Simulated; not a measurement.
## Zn4SnN polymorphs, one row open

All numbers below come from an electronic-structure code, DFT PBE, scalar-relativistic, plane waves, PAW. All cells share a 420 eV cutoff and Γ-centred k meshes spaced at most about 0.3 Å⁻¹ (about 0.25 or finer for metals, 2π included). No spin polarisation.

All energies are static (0 K, no zero-point motion). Rows are sorted by volume; energies count from the lowest form computed. Coordination counts Sn or Zn atoms around N (for each partner element, those within 1.25 times its shortest distance or 1.15 times the sum of covalent radii, where it is the nearest in units of that sum or under 1.3; the shortest distance is added where it is long for a bond).

```
row    form    source  atoms     coordination  V (Å³/atom)  gap on mesh (eV)  ΔE (meV/atom)
  1   F-43m  invented      6   N 4 from 3.1 Å         16.0                 0            394
  2  P6/mmm  invented      6  N 12 from 2.8 Å         16.9                 0              ?
  3    Cmmm  invented      6              N 4         17.2                 0              6
  4  P4/mmm  invented      6   N 8 from 2.3 Å         17.4                 0              0
  5  I4/mmm  invented      6              N 2         20.7                 0            370
```

The cell of row 2:

```
Zn Sn N
1.0
     4.20079    0.00000    0.00000
    -2.10040    3.63799    0.00000
     0.00000    0.00000    6.61742
Zn Sn N
4 1 1
Direct
  0.33333 0.66667 0.79922
  0.33333 0.66667 0.20078
  0.66667 0.33333 0.79922
  0.66667 0.33333 0.20078
  0.00000 0.00000 0.50000
  0.00000 0.00000 0.00000
```

Task: How far above the lowest form does the open row lie?

Result: 0.34 eV/atom, which puts it above row 3 and below row 5. Counting Sn or Zn atoms around N, row 2 has N 12 from 2.8 Å and the lowest form (row 4) has N 8 from 2.3 Å.

An observed structure of this formula, if there is one, may be missing.

For metals, differences of a few meV/atom aren't resolved. Cells relaxed within their symmetry can be saddle points. Some types were kept out of the candidates beforehand, so the set may lack a known form.

The open P6/mmm row belongs with the high-energy forms, while Cmmm and P4/mmm are effectively tied for lowest. In the P6/mmm cell, N sits between zinc honeycombs in a cage too wide for normal Zn-N bonds, and its many neighbours don't make up for that. Nitrogen's compact 2p orbitals gain most from short, polar contacts, so the poor fit probably accounts for much of the energy penalty. The Zn-Zn contacts within the honeycombs are also shorter than in elemental zinc, which suggests added strain. F-43m, with still more distant N neighbours, fits this picture, but I4/mmm doesn't follow from bond length alone: its N has only two neighbours in an open structure, so too few bonds may be the problem there. Density doesn't set the order either, since the densest form is the highest in energy. The absence of a gap is expected for so metal-rich a composition, where nitrogen can't take up all the metal valence electrons. The ranking doesn't show whether any form would survive against decomposition into the metals and molecular nitrogen.
